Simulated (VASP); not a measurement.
# NaS: single point with PBE

Crystal: NaS.

```
CELL_PARAMETERS angstrom
0.00000 2.76586 2.76586
2.76586 0.00000 2.76586
2.76586 2.76586 0.00000
ATOMIC_POSITIONS crystal
Na 0.00000 0.00000 0.00000
S 0.25000 0.25000 0.25000
```

The cell was built by a generator and needn't be a form met in nature.

```json
{
 "Program": "VASP 6.6.1",
 "Task": "single point",
 "Functional": "PBE",
 "Potentials or basis": "VASP PAW PBE potentials, release 64 (Na_pv, S)",
 "Cutoff": "520 eV",
 "k mesh": "6 × 6 × 6",
 "Occupations": "fermi-dirac, width 0.1 eV",
 "Spin": "no spin polarisation"
}
```

```
Pressure               : 16.7 GPa
Band gap on the k mesh : none (metal or under the smearing width)
```

Levels at points of the mesh, in eV from the Fermi level:
```tsv
k point	band 4	band 5	band 6	band 7	band 8	band 9	band 10	band 11
(0.00, 0.00, 0.00)	-11.19	0.27	0.27	0.27	5.42	10.42	10.42	10.42
(0.50, 0.00, 0.00)	-10.53	-2.20	0.08	0.08	7.41	9.53	9.53	9.98
(0.50, 0.50, 0.00)	-10.31	-1.97	-0.41	-0.41	5.46	7.78	13.45	14.59
```

Run time: 6.9 s on 1 thread of AMD EPYC 9R45 (Zen 5) (shared host), peak memory 0.12 GiB.

Caveat: so large a pressure means that the cell lies far from this level's equilibrium, or that cutoff or potentials fall short.
